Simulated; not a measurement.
Ge started on a Ga site in zincblende GaN, 64 atoms, charge +1

All numbers below come from DFT, PBEsol, PAW, plane waves.

Command:

```sh
dft run in.yaml --threads 8 --pin off --max-ram 118750MiB --runs-dir r --events-out ev --progress --plain --backend cuda --devices 0, --max-vram 170GiB
```

The input less its lattice and atoms:

```yaml
crystal:
  symmetry: { detect: false }
kpoints:
  mp_grid: { grid: [1, 1, 1], shift: [0.25, 0.25, 0.25] }
hamiltonian:
  xc: pbesol
total_charge: 1
scf:
  occupations: { method: fermi_dirac, width: 0.01 }
relax:
  f_tol: 0.03
  max_steps: 80
  escape_saddle: false
  adjacent_minimum: "off"
output:
  forces: true
  eigenvalues: true
  populations: true
  charged_corrections: { epsilon: 9.7 }
```

Start:

```
Ga Ge N
1.0
     8.99624    0.00000    0.00000
     0.00000    8.99624    0.00000
     0.00000    0.00000    8.99624
Ga Ge N
31 1 32
Cartesian
  0.0041 8.9667 8.9950
  8.9845 0.0094 4.5172
  0.0080 4.5175 0.0396
  0.0210 4.4789 4.4749
  4.5447 0.0403 0.0342
  4.4941 0.0175 4.4669
  4.4717 4.5043 0.0265
  2.2133 2.2468 8.9793
  2.3102 2.2661 4.5002
  2.2246 6.7561 0.0166
  2.2424 6.7632 4.5084
  6.7310 2.2746 0.0031
  6.7864 2.2681 4.4742
  6.7483 6.7523 0.0029
  6.7211 6.7560 4.4892
  2.2223 8.9897 2.2328
  2.2410 0.0051 6.7735
  2.2444 4.5134 2.2448
  2.2274 4.4877 6.7406
  6.7458 0.0010 2.2553
  6.7591 8.9762 6.7656
  6.7005 4.4904 2.2593
  6.7268 4.5136 6.7364
  8.9627 2.2383 2.2607
  0.0171 2.2681 6.7841
  8.9621 6.7194 2.2343
  0.0134 6.7558 6.7183
  4.4722 2.2120 2.2590
  4.5013 2.2451 6.7346
  4.4746 6.7638 2.2347
  4.5071 6.7548 6.7366
  4.5004 4.5002 4.5030
  1.1226 1.0719 1.1091
  1.1702 1.1141 5.6259
  1.1502 5.6033 1.1430
  1.1312 5.6387 5.6357
  5.6404 1.1019 1.1433
  5.6434 1.0964 5.6245
  5.6226 5.6245 1.1169
  5.6297 5.6123 5.5988
  3.3547 3.3764 1.1369
  3.3813 3.3991 5.6371
  3.3829 7.8664 1.0973
  3.3663 7.8817 5.6024
  7.8726 3.3983 1.1531
  7.8761 3.3968 5.6087
  7.8425 7.8559 1.1213
  7.8985 7.8658 5.6489
  3.3923 1.1547 3.3831
  3.3524 1.1140 7.8656
  3.3470 5.5755 3.3882
  3.3781 5.6278 7.8554
  7.8999 1.1096 3.3805
  7.8252 1.1423 7.8774
  7.8433 5.6382 3.3974
  7.8654 5.6327 7.8674
  1.1215 3.3865 3.3683
  1.1185 3.3969 7.9229
  1.1393 7.8758 3.3679
  1.1043 7.8661 7.8948
  5.6301 3.3902 3.4133
  5.6699 3.4123 7.9006
  5.6465 7.8779 3.4057
  5.5838 7.8964 7.8681
```

Steps:

```json
{"step": "start", "energy less the first (eV)": "0.000", "largest force component (eV/Å)": "1.377"}
{"step": "1", "energy less the first (eV)": "-0.682", "largest force component (eV/Å)": "0.671"}
{"step": "2", "energy less the first (eV)": "-0.930", "largest force component (eV/Å)": "0.030"}
{"step": "3", "energy less the first (eV)": "-0.930", "largest force component (eV/Å)": "0.030"}
```

A structure on the way, about -0.68 eV from the start:

```xyz
64
Lattice="8.9962 0.0000 0.0000 0.0000 8.9962 0.0000 0.0000 0.0000 8.9962" Properties=species:S:1:pos:R:3 pbc="T T T"
Ga    0.0148    8.9824    0.0046
Ga    8.9803    0.0123    4.5080
Ga    0.0063    4.5025    0.0181
Ga    0.0070    4.4866    4.4893
Ga    4.5252    0.0127    0.0155
Ga    4.4903    0.0066    4.4904
Ga    4.4877    4.5024    0.0121
Ga    2.2317    2.2546    8.9873
Ga    2.2662    2.2435    4.4933
Ga    2.2405    6.7617    0.0081
Ga    2.2396    6.7611    4.5180
Ga    6.7423    2.2599    8.9839
Ga    6.7623    2.2634    4.5007
Ga    6.7576    6.7436    0.0109
Ga    6.7369    6.7544    4.4828
Ga    2.2146    0.0001    2.2451
Ga    2.2511    0.0087    6.7630
Ga    2.2437    4.5045    2.2447
Ga    2.2399    4.5053    6.7459
Ga    6.7437    0.0004    2.2472
Ga    6.7517    0.0011    6.7544
Ga    6.7311    4.5009    2.2509
Ga    6.7391    4.4979    6.7557
Ga    8.9778    2.2475    2.2631
Ga    8.9921    2.2590    6.7671
Ga    8.9780    6.7379    2.2464
Ga    0.0048    6.7535    6.7289
Ga    4.4643    2.2216    2.2483
Ga    4.5017    2.2392    6.7417
Ga    4.4993    6.7636    2.2345
Ga    4.4917    6.7612    6.7640
Ge    4.5027    4.5068    4.5038
N     1.1251    1.1083    1.1202
N     1.1413    1.1197    5.6335
N     1.1412    5.6154    1.1339
N     1.1267    5.6292    5.6337
N     5.6236    1.1136    1.1316
N     5.6229    1.1161    5.6210
N     5.6236    5.6180    1.1261
N     5.6108    5.6064    5.6061
N     3.3699    3.3827    1.1309
N     3.3894    3.3989    5.6058
N     3.3764    7.8696    1.1292
N     3.3706    7.8685    5.6157
N     7.8715    3.3799    1.1424
N     7.8679    3.3895    5.6157
N     7.8608    7.8649    1.1242
N     7.8821    7.8711    5.6393
N     3.3847    1.1408    3.3832
N     3.3632    1.1263    7.8703
N     3.3801    5.5816    3.3975
N     3.3778    5.6223    7.8693
N     7.8743    1.1281    3.3782
N     7.8532    1.1273    7.8771
N     7.8615    5.6351    3.3868
N     7.8691    5.6274    7.8708
N     1.1216    3.3879    3.3789
N     1.1253    3.3813    7.8873
N     1.1347    7.8729    3.3801
N     1.1164    7.8721    7.8831
N     5.6083    3.4042    3.4086
N     5.6425    3.3857    7.8847
N     5.6341    7.8784    3.3976
N     5.6160    7.8800    7.8702
```

End:

```xyz
64
Lattice="8.9962 0.0000 0.0000 0.0000 8.9962 0.0000 0.0000 0.0000 8.9962" Properties=species:S:1:pos:R:3 pbc="T T T"
Ga    8.9944    0.0025    0.0036
Ga    8.9938    0.0029    4.5024
Ga    8.9948    4.5005    0.0042
Ga    8.9950    4.5008    4.5026
Ga    4.4971    0.0029    0.0040
Ga    4.4970    0.0024    4.5027
Ga    4.4964    4.5014    0.0040
Ga    2.2452    2.2490    0.0027
Ga    2.2393    2.2424    4.4858
Ga    2.2455    6.7525    0.0058
Ga    2.2392    6.7585    4.5191
Ga    6.7480    2.2500    0.0057
Ga    6.7536    2.2436    4.5191
Ga    6.7474    6.7518    0.0038
Ga    6.7544    6.7587    4.4858
Ga    2.2450    0.0011    2.2511
Ga    2.2458    0.0038    6.7530
Ga    2.2385    4.4838    2.2447
Ga    2.2398    4.5183    6.7597
Ga    6.7480    0.0037    2.2516
Ga    6.7479    0.0021    6.7534
Ga    6.7539    4.5173    2.2456
Ga    6.7542    4.4843    6.7598
Ga    8.9938    2.2503    2.2520
Ga    8.9961    2.2514    6.7532
Ga    8.9955    6.7519    2.2518
Ga    8.9944    6.7510    6.7533
Ga    4.4782    2.2428    2.2445
Ga    4.5135    2.2442    6.7602
Ga    4.5138    6.7579    2.2450
Ga    4.4797    6.7586    6.7602
Ge    4.4966    4.5010    4.5021
N     1.1229    1.1272    1.1290
N     1.1292    1.1334    5.6254
N     1.1290    5.6239    1.1349
N     1.1232    5.6237    5.6252
N     5.6193    1.1335    1.1356
N     5.6197    1.1268    5.6254
N     5.6199    5.6236    1.1282
N     5.5870    5.5913    5.5930
N     3.3728    3.3773    1.1278
N     3.4060    3.4103    5.5925
N     3.3739    7.8676    1.1353
N     3.3734    7.8745    5.6257
N     7.8637    3.3775    1.1358
N     7.8708    3.3781    5.6254
N     7.8695    7.8737    1.1291
N     7.8644    7.8678    5.6260
N     3.3732    1.1256    3.3794
N     3.3736    1.1334    7.8690
N     3.4059    5.5908    3.4116
N     3.3735    5.6243    7.8768
N     7.8635    1.1334    3.3794
N     7.8698    1.1279    7.8751
N     7.8706    5.6237    3.3797
N     7.8643    5.6239    7.8698
N     1.1226    3.3769    3.3793
N     1.1301    3.3781    7.8694
N     1.1290    7.8678    3.3796
N     1.1241    7.8737    7.8752
N     5.5865    3.4098    3.4118
N     5.6206    3.3782    7.8768
N     5.6201    7.8748    3.3795
N     5.6199    7.8680    7.8695
```

The calculation finished and met its thresholds.

Time: 3.1 s of wall time on one NVIDIA GB200 with 8 processor threads, on a host shared with other runs; peak host memory 1.9 GiB.

Problem. How much energy did the relaxation gain, and which atom moved most?

Solution. 0.93 eV in 3 steps, from a start with small random displacements; atom 9 (Ga) moved 0.08 Å, the median atom 0.04 Å (drift of the whole cell removed).

The one k point has no symmetry partners, which can distort the end along one axis.
